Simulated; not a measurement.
# Relaxing B₄C

The calculation used DFT PBE, scalar-relativistic, plane waves, PAW. Cutoff 420 eV, Γ-centred k mesh, Gaussian smearing, no spin polarisation in the final step.

B₄C was placed on the sites of a reported SiF4 cell (I-43m, No. 217), with C in place of Si, B in place of F, at a guessed volume.

```
CELL_PARAMETERS angstrom
-2.18871 2.18871 2.18871
2.18871 -2.18871 2.18871
2.18871 2.18871 -2.18871
ATOMIC_POSITIONS crystal
B 0.34400 0.34400 0.34400
B 0.65600 0.00000 0.00000
B 0.00000 0.00000 0.65600
B 0.00000 0.65600 0.00000
C 0.00000 0.00000 0.00000
```

Cell and atoms relax at zero pressure; the relaxation can't lower the symmetry of the start. After a coarse first stage the cell is made exact in the group found at 0.06 Å.

Energies over the elements count from the elements' standard structures at the same level, with no empirical corrections.

Task: Describe the relaxed structure.

Result: It ends in Im-3m (No. 229). Conventional cell: a = 3.972 Å. B has 2 C at 1.72 Å and 6 B at 1.99 Å; C is coordinated by 8 B at 1.72 Å.

```xyz
5
Lattice="-1.9860 1.9860 1.9860 1.9860 -1.9860 1.9860 1.9860 1.9860 -1.9860" Properties=species:S:1:pos:R:3 pbc="T T T"
B     0.9930    0.9930    0.9930
B    -0.9930    0.9930    0.9930
B     0.9930    0.9930   -0.9930
B     0.9930   -0.9930    0.9930
C     0.0000    0.0000    0.0000
```

Task: What are its volume, energy, density and gap?

Result: The volume per atom is 6.27 Å³ and the density is 2.93 g/cm³. The energy over the elements is 1.40 eV/atom. The gap on the 14×14×14 mesh is 0 eV (a metal).

The final run used a 14×14×14 mesh on its 5-atom cell and 0.10 eV smearing. The k mesh leaves about 4 meV/atom of noise in metals. A structure relaxed within its symmetry needn't be a true minimum.

Cost: 5 timed runs behind this (inputs of 4 to 12 atoms) took 0.82 to 20 s of wall time each (median 2.5 s), on 1 to 8 threads (processor not recorded). Among them: PBE single point, 2.1 s on one thread; PBE cell relaxation (2 runs), 16 to 20 s each on one thread. Launch command of the longest: `dft run input.yaml --threads 1 --pin off --max-ram 2560MiB --backend cpu --events-out ev --progress --plain --runs-dir out`. Each time covers all that its run computed. The program was a development build.
